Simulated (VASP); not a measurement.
# Nb: Nb into a neighbouring Nb vacancy, part 2 of 5

Aim: the barrier for one hop in Nb: Nb into a neighbouring Nb vacancy.

VASP 6.6.1; PBEsol; plane waves and PAW (Nb_pv).

So far. Step 2 (Relax the host): The run ended after 3 ionic steps, 0.002 eV below its first step, once forces and stress met EDIFFG = -0.02.

## 3. Relax the start

System of this step: Nb. The cell holds 53 atoms: 53 Nb. Cell: a = 9.857 Å, b = 9.857 Å, c = 9.857 Å, α = 90.0°, β = 90.0°, γ = 90.0°. It derives from Nb. Nearest the centre at fractional (0.083, 0.083, 0.083): Nb5 at 1.41 Å, Nb11 at 2.68 Å, Nb1 at 2.72 Å, Nb4 at 2.73 Å, Nb3 at 2.74 Å, Nb28 at 2.75 Å, Nb33 at 2.75 Å, Nb37 at 3.55 Å.

A path needs two true minima; the start is relaxed with symmetry off.

INCAR reads:

```
SYSTEM = Nb
PREC = Normal
ENCUT = 280
EDIFF = 1E-05
NELM = 120
ISMEAR = 1
SIGMA = 0.15
LREAL = Auto
ALGO = Fast
GGA = PS
NBANDS = 342
LASPH = .TRUE.
LORBIT = 11
LWAVE = .FALSE.
LCHARG = .FALSE.
KPAR = 6
IBRION = 2
NSW = 60
ISIF = 2
EDIFFG = -0.05
POTIM = 0.4
MAXMIX = 40
ISYM = 0
```

POSCAR reads:

```
Nb
1.0
    9.8574587496      0.0000000000      0.0000000000
    0.0000000000      9.8574587496      0.0000000000
    0.0000000000      0.0000000000      9.8574587496
Nb
53
Direct
    0.3340344961      0.0016669979      0.0006704306
    0.6640226643      0.0018368951      0.0009056585
   -0.0010894354      0.3345123757      0.0007396884
    0.0005967714      0.0000576665      0.3344425705
    0.1651724599      0.1663361354      0.1656884849
    0.3345483446      0.3334139263     -0.0005933715
    0.3317469032     -0.0005218226      0.3333498531
    0.4994408236      0.1692922193      0.1687092303
    0.6611659336      0.3295006756     -0.0003545987
    0.6658100759      0.0004334647      0.3337742622
    0.8376302597      0.1644104650      0.1659005362
    0.0041446212      0.6679787757      0.0013453029
   -0.0010428781      0.3299895198      0.3336731060
    0.1668878476      0.4975098003      0.1652804541
    0.3331871624      0.6647498408     -0.0001993820
    0.0001937275      0.0000722016      0.6656394412
    0.1678713343      0.1684747736      0.5006509757
    0.3316732092      0.3348177976      0.3323159514
    0.5017837470      0.4978254286      0.1685220479
    0.6666259595      0.6641330545     -0.0006368771
    0.3334431025      0.0005534719      0.6646738851
    0.4977532281      0.1670716078      0.4990530021
    0.6671444889      0.3348743380      0.3299880748
    0.8338494666      0.5024847113      0.1660630084
    0.6650215884      0.0015262429      0.6671808895
    0.8351510088      0.1659662515      0.4969935085
   -0.0002232031      0.6657621168      0.3349064037
    0.1670595324      0.8300244699      0.1642417758
    0.0017931377      0.3347125225      0.6653676638
    0.1666645388      0.5009040333      0.5009503552
    0.3351111590      0.6671870556      0.3331409341
    0.4994748179      0.8354753515      0.1620998623
    0.1663853461      0.1667336213      0.8304414136
    0.3340085857      0.3320119359      0.6684164986
    0.4997451836      0.5013576587      0.5024729368
    0.6674436004      0.6648898981      0.3302609012
    0.8368908103      0.8331075303      0.1652696232
    0.5002926862      0.1662783083      0.8350622622
    0.6667355043      0.3333612301      0.6652168413
    0.8342860496      0.4979023666      0.5013510367
    0.8364252813      0.1635732000      0.8283295503
    0.0012515979      0.6718361488      0.6646358698
    0.1641291045      0.8345283044      0.4982942427
    0.1656399812      0.4992936973      0.8344127232
    0.3325110070      0.6672304689      0.6663084948
    0.4982862295      0.8326844313      0.4980717146
    0.5000132184      0.4977197648      0.8311159375
    0.6696227264      0.6665587601      0.6665573038
    0.8343712000      0.8324794479      0.4995363199
    0.8341959263      0.5005729993      0.8309812124
    0.1683574526      0.8321353877      0.8311906331
    0.4981730077      0.8325409479      0.8366349961
    0.8309482644      0.8336581146      0.8289958577
```

KPOINTS reads:

```
Automatic mesh
0
Monkhorst-Pack
2 2 2
0 0 0
```

PAW data sets: Nb_pv (PBE family, release 64).

On the command line:

```console
> mpirun -np 6 vasp_std
```

Output:

```text
[banner, memory and clock lines left out]
running    6 mpi-ranks, on    1 nodes
 distrk:  each k-point on    1 cores,    6 groups
 distr:  one band on    1 cores,    1 groups

 POSCAR found type information on POSCAR Nb
 POSCAR found :  1 types and      53 ions
 [... a notice as in an earlier step ...]

 [... a notice as in an earlier step ...]

 LDA part: xc-table for (Slater+PW92), standard interpolation
 POSCAR, INCAR and KPOINTS ok, starting setup
 FFT: planning ... GRIDC
 FFT: planning ... GRID_SOFT
 FFT: planning ... GRID
 WAVECAR not read
 entering main loop
       N       E                     dE             d eps       ncg     rms          rms(c)
DAV:   1     0.593123867644E+04    0.59312E+04   -0.20834E+05  2784   0.126E+03
DAV:   2    -0.772005089628E+02   -0.60084E+04   -0.58901E+04  2736   0.679E+02
DAV:   3    -0.543132418287E+03   -0.46593E+03   -0.43463E+03  4560   0.148E+02
DAV:   4    -0.596691621169E+03   -0.53559E+02   -0.47348E+02  4408   0.404E+01
DAV:   5    -0.601124429593E+03   -0.44328E+01   -0.41564E+01  4264   0.112E+01    0.138E+02
RMM:   6    -0.578273081887E+03    0.22851E+02   -0.57698E+01  3319   0.170E+01    0.588E+01
RMM:   7    -0.594551680751E+03   -0.16279E+02   -0.84256E+01  3595   0.190E+01    0.224E+01
RMM:   8    -0.568717466139E+03    0.25834E+02   -0.22316E+01  3233   0.134E+01    0.608E+00
RMM:   9    -0.569137837441E+03   -0.42037E+00   -0.76405E+00  3695   0.421E+00    0.459E+00
RMM:  10    -0.569217773512E+03   -0.79936E-01   -0.19435E+00  4443   0.208E+00    0.414E+00
RMM:  11    -0.569232175158E+03   -0.14402E-01   -0.68194E-01  3853   0.839E-01    0.400E+00
RMM:  12    -0.569204067668E+03    0.28107E-01   -0.22633E-01  3697   0.745E-01    0.343E+00
RMM:  13    -0.569194270125E+03    0.97975E-02   -0.21109E-01  3612   0.761E-01    0.195E+00
RMM:  14    -0.569191803249E+03    0.24669E-02   -0.10910E-01  3505   0.656E-01    0.700E-01
RMM:  15    -0.569194796746E+03   -0.29935E-02   -0.52767E-02  3703   0.372E-01    0.745E-01
RMM:  16    -0.569194517048E+03    0.27970E-03   -0.27459E-02  3729   0.210E-01    0.561E-01
RMM:  17    -0.569192802361E+03    0.17147E-02   -0.18841E-02  3640   0.160E-01    0.340E-01
RMM:  18    -0.569192491120E+03    0.31124E-03   -0.16747E-02  3721   0.138E-01    0.123E-01
RMM:  19    -0.569193162444E+03   -0.67132E-03   -0.92090E-03  3729   0.868E-02    0.494E-02
RMM:  20    -0.569193706390E+03   -0.54395E-03   -0.57463E-03  3837   0.564E-02    0.514E-02
RMM:  21    -0.569193950609E+03   -0.24422E-03   -0.29419E-03  2965   0.384E-02    0.314E-02
RMM:  22    -0.569194124313E+03   -0.17370E-03   -0.19139E-03  2866   0.299E-02    0.127E-02
RMM:  23    -0.569194241088E+03   -0.11677E-03   -0.11651E-03  2625   0.199E-02    0.902E-03
RMM:  24    -0.569194321741E+03   -0.80654E-04   -0.80019E-04  2429   0.166E-02    0.985E-03
RMM:  25    -0.569194371682E+03   -0.49941E-04   -0.49849E-04  2316   0.123E-02    0.644E-03
RMM:  26    -0.569194405879E+03   -0.34197E-04   -0.35158E-04  2248   0.112E-02    0.315E-03
RMM:  27    -0.569194428978E+03   -0.23098E-04   -0.22364E-04  2161   0.812E-03    0.377E-03
RMM:  28    -0.569194444839E+03   -0.15861E-04   -0.15714E-04  1507   0.725E-03    0.330E-03
RMM:  29    -0.569194454725E+03   -0.98862E-05   -0.10005E-04  1370   0.582E-03    0.418E-03
RMM:  30    -0.569194461699E+03   -0.69737E-05   -0.70968E-05  1338   0.542E-03
   1 F= -.56919446E+03 E0= -.56918697E+03  d E =-.569194E+03
 curvature:   0.00 expect dE= 0.000E+00 dE for cont linesearch  0.000E+00
 trial: gam= 0.00000 g(F)=  0.180E+00 g(S)=  0.000E+00 ort = 0.000E+00 (trialstep = 0.100E+01)
 search vector abs. value=  0.180E+00
 bond charge predicted
       N       E                     dE             d eps       ncg     rms          rms(c)
DAV:   1    -0.568983453615E+03    0.21100E+00   -0.26685E+01  3584   0.180E+01    0.194E+00
RMM:   2    -0.569265072689E+03   -0.28162E+00   -0.31909E+00  3789   0.508E+00    0.160E+00
RMM:   3    -0.569353890894E+03   -0.88818E-01   -0.10150E+00  3703   0.276E+00    0.134E+00
RMM:   4    -0.569362595081E+03   -0.87042E-02   -0.24680E-01  4104   0.120E+00    0.126E+00
RMM:   5    -0.569365314936E+03   -0.27199E-02   -0.37849E-02  3851   0.404E-01    0.119E+00
RMM:   6    -0.569363174477E+03    0.21405E-02   -0.13923E-02  4473   0.207E-01    0.102E+00
RMM:   7    -0.569363091288E+03    0.83189E-04   -0.80446E-03  3685   0.216E-01    0.779E-01
RMM:   8    -0.569376931553E+03   -0.13840E-01   -0.14258E-02  3730   0.196E-01    0.940E-01
RMM:   9    -0.569394795911E+03   -0.17864E-01   -0.18691E-02  3773   0.233E-01    0.117E+00
RMM:  10    -0.569401023195E+03   -0.62273E-02   -0.75990E-03  3842   0.112E-01    0.127E+00
RMM:  11    -0.569409146641E+03   -0.81234E-02   -0.64129E-03  3856   0.967E-02    0.137E+00
RMM:  12    -0.569367867251E+03    0.41279E-01   -0.13650E-02  3989   0.239E-01    0.900E-01
RMM:  13    -0.569347812053E+03    0.20055E-01   -0.56821E-02  4330   0.318E-01    0.413E-01
RMM:  14    -0.569349097899E+03   -0.12858E-02   -0.45926E-02  3904   0.187E-01    0.270E-01
RMM:  15    -0.569349456662E+03   -0.35876E-03   -0.40137E-03  3774   0.947E-02    0.297E-01
RMM:  16    -0.569349795921E+03   -0.33926E-03   -0.31888E-03  3797   0.562E-02    0.318E-01
RMM:  17    -0.569349454783E+03    0.34114E-03   -0.57736E-04  3635   0.436E-02    0.309E-01
RMM:  18    -0.569349329106E+03    0.12568E-03   -0.32756E-04  3373   0.270E-02    0.286E-01
RMM:  19    -0.569349295614E+03    0.33493E-04   -0.11768E-04  2809   0.147E-02    0.272E-01
RMM:  20    -0.569349266784E+03    0.28829E-04   -0.62174E-05  2605   0.145E-02    0.246E-01
RMM:  21    -0.569349262730E+03    0.40536E-05   -0.40736E-05  2192   0.793E-03
   2 F= -.56934926E+03 E0= -.56934519E+03  d E =-.154801E+00
[... from here on, the cycles between the ionic steps are left out ...]
   3 F= -.56951575E+03 E0= -.56952036E+03  d E =-.321286E+00
   4 F= -.56951780E+03 E0= -.56952346E+03  d E =-.323339E+00
   5 F= -.56957623E+03 E0= -.56958487E+03  d E =-.584298E-01
   6 F= -.56961336E+03 E0= -.56962376E+03  d E =-.955576E-01
   7 F= -.56961505E+03 E0= -.56962527E+03  d E =-.972530E-01
   8 F= -.56963924E+03 E0= -.56964487E+03  d E =-.241901E-01
   9 F= -.56964513E+03 E0= -.56964758E+03  d E =-.300747E-01
  10 F= -.56964524E+03 E0= -.56964738E+03  d E =-.301869E-01
 curvature:  -2.17 expect dE=-0.482E-02 dE for cont linesearch -0.913E-05
 trial: gam= 0.07142 g(F)=  0.222E-02 g(S)=  0.000E+00 ort =-0.294E-03 (trialstep = 0.232E+01)
 search vector abs. value=  0.228E-02
 bond charge predicted
       N       E                     dE             d eps       ncg     rms          rms(c)
DAV:   1    -0.569624675483E+03    0.20558E-01   -0.18114E+00  3424   0.470E+00    0.487E-01
RMM:   2    -0.569641776743E+03   -0.17101E-01   -0.19558E-01  3654   0.127E+00    0.491E-01
RMM:   3    -0.569647279937E+03   -0.55032E-02   -0.63467E-02  3987   0.642E-01    0.211E-01
RMM:   4    -0.569648481962E+03   -0.12020E-02   -0.14410E-02  4078   0.292E-01    0.222E-01
RMM:   5    -0.569648390388E+03    0.91574E-04   -0.24522E-03  4009   0.123E-01    0.152E-01
RMM:   6    -0.569648379286E+03    0.11101E-04   -0.93350E-04  4026   0.584E-02    0.113E-01
RMM:   7    -0.569648381623E+03   -0.23366E-05   -0.38443E-04  3704   0.374E-02    0.809E-02
RMM:   8    -0.569648401607E+03   -0.19984E-04   -0.28774E-04  3660   0.300E-02    0.460E-02
RMM:   9    -0.569648406137E+03   -0.45304E-05   -0.15608E-04  3288   0.281E-02    0.334E-02
RMM:  10    -0.569648409472E+03   -0.33349E-05   -0.79819E-05  2408   0.155E-02
  11 F= -.56964841E+03 E0= -.56964985E+03  d E =-.316902E-02
 trial-energy change:   -0.003169  1 .order   -0.003109   -0.005099   -0.001119
 step:   2.9028(harm=  2.9695)  dis= 0.00604  next Energy=  -569.648552 (dE=-0.331E-02)
 reached required accuracy - stopping structural energy minimisation
```

Elapsed: 24 min, on 6 MPI ranks of Intel Xeon Platinum 8259CL at 2.50GHz (Skylake/Cascade Lake), shared host; peak memory 3.3 GiB.

OUTCAR, selected parts (step 3):

```text
 Found      4 irreducible k-points:

   k-points           NKPTS =      4   k-points in BZ     NKDIM =      4   number of bands    NBANDS=    342

   dimension x,y,z NGX =    40 NGY =   40 NGZ =   40
   dimension x,y,z NGXF=    80 NGYF=   80 NGZF=   80

   ENCUT  =  280.0 eV  20.58 Ry    4.54 a.u.  13.45 13.45 13.45*2*pi/ulx,y,z

   NELECT =     583.0000    total number of electrons

 E-fermi :   4.8463

 k-point     1 :       0.2500    0.2500    0.2500
  band No.  band energies     occupation
    ...
    289       4.8006      1.49026
    290       4.8084      1.41343
    291       4.8163      1.33202
    292       4.8519      0.93733
    293       4.8879      0.55037
    294       4.8941      0.49002
    295       4.9180      0.28473
    296       4.9232      0.24644
    297       4.9621      0.03514
    298       4.9650      0.02463
    ...

 k-point     2 :      -0.2500    0.2500    0.2500
  band No.  band energies     occupation
    ...
    290       4.8109      1.38814
    291       4.8163      1.33148
    292       4.8518      0.93878
    293       4.8890      0.53996
    294       4.8919      0.51143
    295       4.9189      0.27786
    296       4.9228      0.24910
    297       4.9605      0.04100
    298       4.9643      0.02690
    299       4.9730     -0.00111
    ...

  Total      -16.1637604    -16.1687674    -16.2082407      0.0110808      0.0219432     -0.0059550
  in kB      -27.0369739    -27.0453490    -27.1113757      0.0185348      0.0367042     -0.0099608
  external PRESSURE =     -27.0645662 kB  Pullay stress =       0.0000000 kB

  energy-cutoff  :      280.00
  volume of cell :      957.84
      direct lattice vectors                 reciprocal lattice vectors
     9.857458750  0.000000000  0.000000000     0.101446024  0.000000000  0.000000000
     0.000000000  9.857458750  0.000000000     0.000000000  0.101446024  0.000000000
     0.000000000  0.000000000  9.857458750     0.000000000  0.000000000  0.101446024

 POSITION                                       TOTAL-FORCE (eV/Angst)
 -----------------------------------------------------------------------------------
      3.27542      9.84893      9.85183         0.008406      0.001936      0.001811
      6.57602      9.84507      9.84260        -0.003938     -0.007287     -0.000736
      0.00218      3.27224      9.85184        -0.001084      0.001668     -0.001582
      9.85283      0.00111      3.26110        -0.007877     -0.000608      0.003868
      1.56809      1.56861      1.57046        -0.005736     -0.004178     -0.001528
      3.27033      3.26399      0.00271         0.013476     -0.000476      0.005880
      3.26683      0.00105      3.26609         0.002409     -0.004931      0.005634
      4.92701      1.63947      1.64530        -0.007823      0.002182      0.014324
      6.58892      3.25950      9.85486        -0.010086     -0.007884     -0.001215
      6.58389      9.85610      3.25676        -0.008620     -0.002109     -0.003654
      8.28091      1.56208      1.55888        -0.004166     -0.010210     -0.005646
      0.00819      6.57273      9.84691         0.008058     -0.008890     -0.003657
      0.00276      3.27155      3.26425        -0.001810      0.002898      0.010388
      1.65683      4.92346      1.65038        -0.002494      0.001029      0.005567
      3.27767      6.58260      0.00124         0.010220     -0.014198      0.001335
      9.85322      0.00794      6.56286        -0.006348      0.005020     -0.012511
      1.64553      1.65686      4.92231        -0.005821      0.008847      0.010711
      3.29396      3.29167      3.29791        -0.010421     -0.004068      0.002235
      4.93624      4.91906      1.65280         0.005550     -0.009130     -0.001501
      6.59611      6.57706      9.85378        -0.000259     -0.017458     -0.004029
      3.26425      0.00511      6.58361         0.003982     -0.004687     -0.004686
      4.92350      1.65060      4.92839        -0.010031      0.015724     -0.003366
      6.56306      3.28802      3.28963         0.004314     -0.006223     -0.005801
      8.21394      4.91911      1.64245        -0.001140      0.004141      0.002153
      6.58404      0.00308      6.57320        -0.008905     -0.004206     -0.001689
      8.20234      1.65467      4.91437        -0.006811     -0.001276      0.000290
      0.00694      6.58780      3.25802        -0.005492     -0.008347      0.009983
      1.57563      8.28088      1.56296         0.000795     -0.006098     -0.008416
      9.85712      3.27637      6.58096         0.004205      0.015480     -0.000374
      1.65297      4.93723      4.92992         0.008889      0.015380      0.007028
      3.29913      6.56373      3.29621         0.001084      0.003863     -0.012495
      4.93222      8.19764      1.64553         0.001202      0.000295     -0.005975
      1.56472      1.57442      8.28371        -0.003068     -0.000343      0.005579
      3.29233      3.30103      6.56902        -0.001821     -0.005168      0.009363
      4.93298      4.93059      4.93118        -0.000977      0.008789      0.011255
      6.56992      6.55866      3.28655         0.010681      0.000312     -0.012056
      8.28782      8.27628      1.55034         0.007925     -0.005349     -0.007472
      4.92395      1.64792      8.20468        -0.001592      0.000167      0.007097
[...]
-----------------------------------------------------------------------------------
    total drift:                               -0.015287      0.001403      0.007614

  FREE ENERGIE OF THE ION-ELECTRON SYSTEM (eV)
  ---------------------------------------------------
  free  energy   TOTEN  =      -569.6484094722 eV

  energy  without entropy=     -569.6527307866  energy(sigma->0) =     -569.64984991

 total charge
# of ion       s       p       d       tot
------------------------------------------
    1        0.442   6.293   3.198   9.933
    2        0.442   6.293   3.199   9.934
    3        0.442   6.293   3.200   9.935
    4        0.441   6.293   3.199   9.933
    5        0.429   6.275   3.107   9.811
    6        0.427   6.308   3.112   9.846
    7        0.427   6.308   3.112   9.846
    8        0.428   6.297   3.145   9.870
    9        0.427   6.308   3.112   9.846
   10        0.427   6.308   3.112   9.846
   11        0.429   6.275   3.104   9.808
   12        0.442   6.293   3.198   9.933
   13        0.427   6.307   3.113   9.847
   14        0.428   6.297   3.146   9.871
   15        0.426   6.307   3.111   9.844
   16        0.442   6.294   3.198   9.934
   17        0.428   6.297   3.146   9.871
   18        0.430   6.309   3.121   9.860
   19        0.430   6.309   3.131   9.870
   20        0.427   6.308   3.111   9.845
   21        0.427   6.308   3.111   9.846
   22        0.430   6.309   3.132   9.871
   23        0.430   6.309   3.121   9.860
   24        0.428   6.297   3.145   9.870
   25        0.427   6.308   3.111   9.845
   26        0.428   6.297   3.146   9.870
   27        0.427   6.308   3.111   9.845
   28        0.429   6.275   3.106   9.810
   29        0.427   6.308   3.111   9.845
   30        0.430   6.309   3.132   9.870
   31        0.430   6.309   3.121   9.859
   32        0.428   6.297   3.145   9.870
   33        0.429   6.275   3.102   9.806
   34        0.430   6.309   3.120   9.859
   35        0.444   6.302   3.176   9.922
   36        0.430   6.309   3.120   9.859
   37        0.429   6.275   3.103   9.806
[...]
--------------------------------------------------
tot         22.796 333.844 166.016 522.656

[... 1 part as in an earlier step ...]

[... 5 further parts left out ...]
```

The steps of the relaxation:

| step | energy less that of the first step (eV) | largest force (eV/Å) |
| --- | --- | --- |
| 1 | 0.0000 | 0.6415 |
| 2 | -0.1548 | 0.4277 |
| 3 | -0.3213 | 0.3319 |
| 4 | -0.3233 | 0.3235 |
| 5 | -0.3818 | 0.2623 |
| 6 | -0.4189 | 0.1577 |
| 7 | -0.4206 | 0.1745 |
| 8 | -0.4448 | 0.0898 |
| 9 | -0.4507 | 0.0738 |
| 10 | -0.4508 | 0.0778 |
| 11 | -0.4539 | 0.0191 |

The atoms that moved most (Å):

| atom | dx | dy | dz | length |
| --- | --- | --- | --- | --- |
| Nb53 | 0.100 | 0.068 | 0.096 | 0.154 |
| Nb51 | -0.087 | 0.088 | 0.085 | 0.151 |
| Nb33 | -0.075 | -0.069 | 0.098 | 0.141 |
| Nb28 | -0.071 | 0.099 | -0.056 | 0.134 |
| Nb41 | 0.038 | -0.045 | 0.109 | 0.124 |
| Nb5 | -0.060 | -0.071 | -0.063 | 0.112 |
| Nb37 | 0.038 | 0.064 | -0.079 | 0.108 |
| Nb11 | 0.024 | -0.059 | -0.076 | 0.099 |

This step gave:

| Item | Value |
| --- | --- |
| electronic cycles | 172 |
| electrons | 583 |
| free energy (TOTEN) | -569.6484 eV |
| energy at zero smearing | -569.6498 eV |
| Fermi energy | 4.846 eV |

The run ended after 11 ionic steps, 0.454 eV below its first step, once the forces on the free atoms met EDIFFG = -0.05.

(Continued in part 3 of 5.)

[Lines on the potential files, build, host, timing and source positions are cut from VASP's logs without a mark.]

[Logs are printed without paths, hosts, clocks, repeated set-up lines and the standing remarks that a program may print on its own settings, such as how far it seeks lower states.]

[Hosts, paths, dates, database ids (printed as entryN), source tags and the programs' standing remarks are cut or masked in the printed files.]

[Runs that stopped without an error message from VASP are left out.]
